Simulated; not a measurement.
Theory: DFT PBE, scalar-relativistic, plane waves, PAW. Settings: cutoff 420 eV, Γ-centred meshes spaced at most about 0.3 Å⁻¹, and about 0.25 Å⁻¹ or finer for metals (2π included), Gaussian smearing. No spin polarisation.

Each guess is relaxed in cell and atoms at zero pressure, on a coarse mesh first where it starts far from rest and then on a converged one. The steps can't lower the symmetry of the start, but it can rise. Energies are static (0 K, no zero-point motion).

Two unrelaxed guesses for Cd3Hg2O5:

A.

```cif
data_structure
_symmetry_space_group_name_H-M 'C2'
_symmetry_Int_Tables_number 5
_cell_length_a 6.5737
_cell_length_b 3.5981
_cell_length_c 14.6441
_cell_angle_alpha 90.000
_cell_angle_beta 98.281
_cell_angle_gamma 90.000
_cell_volume 342.77
loop_
_atom_site_label
_atom_site_type_symbol
_atom_site_symmetry_multiplicity
_atom_site_Wyckoff_symbol
_atom_site_fract_x
_atom_site_fract_y
_atom_site_fract_z
_atom_site_occupancy
Cd1 Cd 4 c 0.80000 0.20000 0.70000 1
Cd2 Cd 2 b 0.00000 0.20000 0.50000 1
Hg1 Hg 4 c 0.90000 0.70000 0.10000 1
O1 O 4 c 0.90000 0.87000 0.60000 1
O2 O 4 c 0.80000 0.37000 0.20000 1
O3 O 2 a 0.00000 0.37000 0.00000 1
```

B.

```cif
data_structure
_symmetry_space_group_name_H-M 'R-3m:H'
_symmetry_Int_Tables_number 166
_cell_length_a 3.6462
_cell_length_b 3.6462
_cell_length_c 44.6564
_cell_angle_alpha 90.000
_cell_angle_beta 90.000
_cell_angle_gamma 120.000
_cell_volume 514.15
loop_
_atom_site_label
_atom_site_type_symbol
_atom_site_symmetry_multiplicity
_atom_site_Wyckoff_symbol
_atom_site_fract_x
_atom_site_fract_y
_atom_site_fract_z
_atom_site_occupancy
Cd1 Cd 6 c 0.33333 0.66667 0.06667 1
Cd2 Cd 3 a 0.00000 0.00000 0.00000 1
Hg1 Hg 6 c 0.00000 0.00000 0.20000 1
O1 O 6 c 0.66667 0.33333 0.03333 1
O2 O 6 c 0.66667 0.33333 0.23333 1
O3 O 3 b 0.33333 0.66667 0.16667 1
```

Problem. Which guess leads to the lower structure, and by how much?

Solution. A ends lower, by 71 meV/atom. A: C2 at 17.1 Å³/atom → C2 at 15.2 Å³/atom; B: R-3m at 17.1 Å³/atom → R-3m at 14.1 Å³/atom. Counting O atoms around Cd and Hg (those within 1.25 times the shortest such distance or 1.15 times the sum of covalent radii, 1.27 where that leaves under three; the shortest distance is added where it exceeds 1.18 times the sum of covalent radii), the end of A has Cd 6, Hg 2 and the end of B has Cd 6, Hg 6 from 2.5 Å. End of A. Conventional cell: a = 5.995 Å, b = 3.464 Å, c = 14.793 Å, β = 98.3°. Around Cd on a site of symmetry 1 lie 6 O at 2.32–2.42 Å; Hg has 2 O at 2.02–2.03 Å; O on a site of symmetry 1 has 6 Cd at 2.40–2.42 Å; 3 more sites not described. End of B. Conventional cell: a = 3.409 Å, c = 42.009 Å. Cd on a site of symmetry 3m is surrounded by 6 O at 2.37–2.40 Å; Hg has 6 O at 2.45–2.47 Å; O on a site of symmetry 3m is surrounded by 6 Cd at 2.39–2.40 Å; 3 more sites not described.

Ends held by symmetry can be saddle points. Neither end is the lowest form computed: that has space group C2/m (No. 12) and lies 37 meV/atom below the better end. These runs have no spin–orbit coupling, which can matter for Hg. Some types were kept out of the candidates beforehand, so the set may lack a known form.
